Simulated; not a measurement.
Calculated with an electronic-structure code: LaGeAu, settings compared

Input:

```yaml
crystal:
  lattice:
    - [2.277494, 3.944732, 0.0]
    - [-2.277494, 3.944732, 0.0]
    - [0.0, 0.0, 8.104473]
  atoms:
    - { symbol: Ge, position: [0.3333, 0.3334, 0.2289] }
    - { symbol: Ge, position: [0.6666, 0.6667, 0.7289] }
    - { symbol: Au, position: [0.3333, 0.3334, 0.77] }
    - { symbol: Au, position: [0.6666, 0.6667, 0.27] }
    - { symbol: La, position: [0.0, 0.0, 0.0042] }
    - { symbol: La, position: [0.0, 0.0, 0.5042] }
  symmetry: { tolerance: 0.0003 }
kpoints:
  mp_grid: { grid: [5, 5, 3], shift: [0, 0, 0] }
magnetization:
  spin_polarized: false
scf:
  occupations: { method: fermi_dirac }
hamiltonian:
  pseudopotentials: { kind: paw }
  xc: r2scan
basis:
  ecutwfc: 500
output:
  forces: true
  stress: true
  eigenvalues: true
  write_density: true
  write_potential: true
  elf: true
  volumetric_format: npy
```

The command:

```bash
dft run input.yaml --threads 1 --pin off --max-ram 2560MiB --backend cpu --events-out ev --progress --plain --runs-dir out
```

Origin of the cell: a known structure type with other elements, at an estimated volume, so it need not be a known compound.

The smearing width isn't typed, so it takes its default of 0.1 eV.

Output of this run (shortened):

```
SCF iter   1: F=—  HF=-47467.996773 eV  Δρ=1.28e-2  dr2=5.06e-1  dr2_τ=4.59e-2
SCF iter   2: F=—  HF=-47468.032490 eV  Δρ=5.70e-3  dr2=1.31e-1  dr2_τ=5.44e-3
SCF iter   3: F=—  HF=-47468.007759 eV  Δρ=1.91e-3  dr2=7.19e-3  dr2_τ=6.18e-4
SCF iter   4: F=—  HF=-47468.008405 eV  Δρ=6.50e-4  dr2=6.95e-4  dr2_τ=3.06e-5
SCF iter   5: F=—  HF=-47468.008356 eV  Δρ=3.49e-4  dr2=1.53e-4  dr2_τ=1.54e-5
SCF iter   6: F=—  HF=-47468.008401 eV  Δρ=9.49e-5  dr2=1.34e-5  dr2_τ=1.02e-6
SCF iter   7: F=—  HF=-47468.008335 eV  Δρ=2.06e-5  dr2=1.19e-6  dr2_τ=2.00e-8
SCF iter   8: F=-47468.008335 eV  HF=-47468.008335 eV  Δρ=4.16e-6  dr2=3.56e-8  dr2_τ=9.03e-10
SCF 1 converged in 8 iterations: F = -47468.008335 eV  dr2 = 3.56e-8
SCF converged after 8 iterations
Free energy (F): -47468.008335 eV
Harris-Foulkes:  -47468.008335 eV  (|F-HF|=1.60e-8)
Internal energy: -47467.961150 eV  (E = F + TS)
E sigma→0 (E₀):  -47467.984743 eV
Entropy (-TS):   -0.047185 eV (-7.864 meV/atom)
Fermi energy:    13.416059 eV
--- Per-component energies (eV) ---
  E_band       = -979.581530
  E_kinetic    = 1812.741945
  E_local      = -10507.854418  (includes V_loc(G=0)·N_el)
  E_nonlocal   = 1172.861077
  E_hartree    = 4536.692455
  E_xc         = -840.572114
  E_vxc        = -1074.064750  (∫ρ·V_xc dr)
  E_paw        = -34402.843600  (= ΣΔE_a)
  E_vpaw       = -1523.627845  (= ΣTr[D̂ρ^β])
  E_aug_tail   = 0.001428  (compensation charges beyond the density's cutoff)
  E_vtau       = 66.979469  (kinetic-family band-sum trace: ∫τ·v_τ [+ j·A + Jᵃ·Aᵃ] dr)
  E_ewald      = -9236.600770
  E_core_change = -2.387154  (= ΣΔE_core)
  E_smearing   = -0.047185  (= −TS)
  Σ components = -47468.008335   (vs F -47468.008335, Δ=0.00e0)
--- Forces (eV/Å), atoms counted from 1 ---
  atom   1  Ge    -0.000000    -0.000000    -0.001090
  atom   2  Ge     0.000000    -0.000000    -0.001090
  atom   3  Au     0.000000     0.000000    -0.063892
  atom   4  Au    -0.000000    -0.000000    -0.063892
  atom   5  La     0.000000    -0.000000     0.065060
  atom   6  La     0.000000     0.000000     0.065060
  max |Σ_I F_I| component: 1.56e-4 eV/Å
--- Stress (GPa, compression-positive) ---
       -2.716065       0.000000      -0.000000
       -0.000000      -2.716065      -0.000000
        0.000000       0.000000      -0.199476
  P = ⅓ Tr σ = -1.8772 GPa (-18.772 kbar)
```

The same input was run again with these changes:

1. `kpoints.mp_grid.shift` [0, 0, 0] → [0.5, 0.5, 0.5]
2. `scf.convergence.dr2_threshold` default → 1.0e-08; `kpoints.mp_grid.shift` [0, 0, 0] → [0.5, 0.5, 0.5]
3. `basis.xc_grid` default → 2; `hamiltonian.hubbard` default → { sites: [{ species: Au, l: d, u_eff: 8.0 }], double_counting: amf }

```json
{"run": "base", "end": "converged", "SCF iterations": "8", "P (GPa)": "-1.88", "max force component (eV/Å)": "0.065", "moment (μB)": "–", "ΔE(σ→0) (meV/atom)": "0"}
{"run": "1", "end": "converged", "SCF iterations": "8", "P (GPa)": "-1.80", "max force component (eV/Å)": "0.072", "moment (μB)": "–", "ΔE(σ→0) (meV/atom)": "-4.51"}
{"run": "2", "end": "converged", "SCF iterations": "9", "P (GPa)": "-1.80", "max force component (eV/Å)": "0.072", "moment (μB)": "–", "ΔE(σ→0) (meV/atom)": "-4.51"}
{"run": "3", "end": "converged", "SCF iterations": "10", "P (GPa)": "-1.88", "max force component (eV/Å)": "0.066", "moment (μB)": "–", "ΔE(σ→0) (meV/atom)": "–"}
```

Energies are compared only where functional, datasets, charge and starting cell are the same.

Caveats of the base run: no spin-orbit coupling, though heavy elements are present; the k mesh is coarse if the cell is a metal.

Run 1: the k mesh keeps only part of the crystal's symmetry.
Run 2: the k mesh keeps only part of the crystal's symmetry.

The base run took 21 s on 1 thread of Arm Neoverse V2, with other jobs on the host, peak memory 0.7 GiB, from the program's own first density.
